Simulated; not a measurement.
The elements of this relaxed trial crystal are hidden behind letters.

```
lattice vectors (Å)
   3.9977    2.3081    6.8753
  -3.9977    2.3081    6.8753
   0.0000   -4.6161    6.8753
fractional positions
X 0.5613 0.5613 0.5613
X 0.4391 0.9371 0.4391
X 0.0569 0.5671 0.0569
X 0.0569 0.0569 0.5671
X 0.5671 0.0569 0.0569
X 0.4391 0.4391 0.9371
X 0.9371 0.4391 0.4391
X 0.9431 0.9431 0.4329
X 0.4329 0.9431 0.9431
X 0.9431 0.4329 0.9431
X 0.5609 0.0629 0.5609
X 0.4387 0.4387 0.4387
X 0.0629 0.5609 0.5609
X 0.5609 0.5609 0.0629
Z 0.9312 0.9312 0.9312
Z 0.0688 0.0688 0.0688
```

All numbers below come from DFT PBE, scalar-relativistic, plane waves, PAW. Cutoff 420 eV, Γ-centred 6×6×6 mesh (16-atom cell), Gaussian smearing of 0.10 eV, no spin polarisation.

```
Space group                               : R-3m (No. 166)
Conventional cell                         : a = 7.995 Å, c = 20.626 Å
Volume per atom                           : 23.79 Å³
Density                                   : 4.71 g/cm³
Energy over the elements                  : +0.06 eV/atom
Gap on the 6×6×6 mesh of the 16-atom cell : 0 eV (a metal)
```

Energies are uncorrected and count from the elements' standard states at the same level.

Q: X is a p-block element of period 4 and Z is a p-block element of period 3. Which elements are they?

A: X = Ge, Z = P, so the formula is Ge7P. Density times volume gives a mean mass of 4.71 × 23.79/1.6605 = 67.5 u per atom, and this set has 67.4 u. Ge on a site of symmetry 3m is surrounded by 4 Ge at 2.47–2.53 Å; around Ge on a site of symmetry m lie 4 Ge at 2.47–2.54 Å; around P lie 3 Ge at 2.39 Å and 1 P at 2.84 Å; 1 more site not described. Other sets within the hints have nearly the same mass, so mass alone doesn't settle it; this one was computed.

A structure relaxed within its symmetry needn't be a true minimum. Another cell of the same search, in P-3m1, lies 28 meV/atom lower, so this cell isn't the stable form at this level.

Timing: 3 of the runs behind this (PBE cell relaxation; inputs of 16 atoms) took 54 s to 5.9 min of wall time each, on one thread of Intel Xeon 6975P-C (Granite Rapids). Launch command: `dft run input.yaml --threads 1 --pin off --max-ram 2560MiB --backend cpu --events-out ev --progress --plain --runs-dir out`. The hosts were shared, so the times are rough. The program was a development build.
